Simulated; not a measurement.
Theory: DFT PBE, scalar-relativistic, plane waves, PAW. Cutoff 420 eV, Γ-centred meshes of about 0.25 Å⁻¹ or finer for metals and 0.3 Å⁻¹ for insulators (2π included), Gaussian smearing. No spin polarisation.

All energies are static (0 K, no zero-point motion).

Two relaxed structures of Be₂Re₂Ge₃P₂:

A.

```yaml
crystal:
  lattice:
    - [4.25359, 0.00000, 0.00000]
    - [0.00000, 4.25359, 0.00000]
    - [0.00000, 0.00000, 7.93509]
  atoms:
    - { symbol: Be, position: [0.00000, 0.50000, 0.97938] }
    - { symbol: Be, position: [0.50000, 0.00000, 0.97938] }
    - { symbol: Re, position: [0.00000, 0.50000, 0.69104] }
    - { symbol: Re, position: [0.50000, 0.00000, 0.69104] }
    - { symbol: Ge, position: [0.00000, 0.50000, 0.26107] }
    - { symbol: Ge, position: [0.50000, 0.00000, 0.26107] }
    - { symbol: Ge, position: [0.00000, 0.00000, 0.46477] }
    - { symbol: P, position: [0.00000, 0.00000, 0.84676] }
    - { symbol: P, position: [0.50000, 0.50000, 0.55334] }
```

B.

```yaml
crystal:
  lattice:
    - [3.01836, 0.00000, 0.00000]
    - [-1.50918, 2.61397, 0.00000]
    - [0.00000, 0.00000, 16.01069]
  atoms:
    - { symbol: Be, position: [0.00000, 0.00000, 0.13886] }
    - { symbol: Be, position: [0.00000, 0.00000, 0.86114] }
    - { symbol: Re, position: [0.33333, 0.66667, 0.62409] }
    - { symbol: Re, position: [0.66667, 0.33333, 0.37591] }
    - { symbol: Ge, position: [0.33333, 0.66667, 0.25417] }
    - { symbol: Ge, position: [0.66667, 0.33333, 0.74583] }
    - { symbol: Ge, position: [0.00000, 0.00000, 0.50000] }
    - { symbol: P, position: [0.33333, 0.66667, 0.95107] }
    - { symbol: P, position: [0.66667, 0.33333, 0.04893] }
```

Task: Which is lower in energy, and by how much?

Result: A is lower, by 45 meV/atom. A has space group P4mm (No. 99), 16.0 Å³/atom and no gap on its mesh; B has space group P-3m1 (No. 164), 14.0 Å³/atom and no gap. Counting Be, Ge or Re atoms around P (for each partner element, those within 1.25 times its shortest distance or 1.15 times the sum of covalent radii, where it is the nearest in units of that sum or under 1.3; a plus sign parts groups by distance over the sum of covalent radii; a slash parts the counts of unlike sites), A has P 4/4+4 and B has P 3. B holds P–P nets (shortest 2.34 Å); in A the shortest P–P distance is 3.80 Å. The lower one is the more open, so pressure narrows the difference. Even the lower one lies +0.31 eV/atom against the reference forms of the elements (uncorrected), so neither is stable at this level. Both come from trial cells of a structure search, whose lowest cell (P-3m1, 14.2 Å³/atom) lies 103 meV/atom below the lower of the two.

These runs have no spin–orbit coupling, which can matter for Re. Trial moments fell under 0.15 μB along the way in P4mm and P-3m1; another start might hold them. Cells relaxed within their symmetry can be saddle points. Some candidate types were left out of the draw beforehand, so a known form may be missing.

Wall-clock times with 9 atoms in the input, where recorded: PBE single point (2 runs), 9.7 to 25 s each; PBE cell relaxation (3 runs), 80 s to 3.6 min each. They ran on one thread of Arm Neoverse V2. Launch command: `dft run input.yaml --threads 1 --pin off --max-ram 2560MiB --backend cpu --events-out ev --progress --plain --runs-dir out`. The times give a sense of scale, and aren't a controlled comparison. The hosts were shared, and the program was a development build.
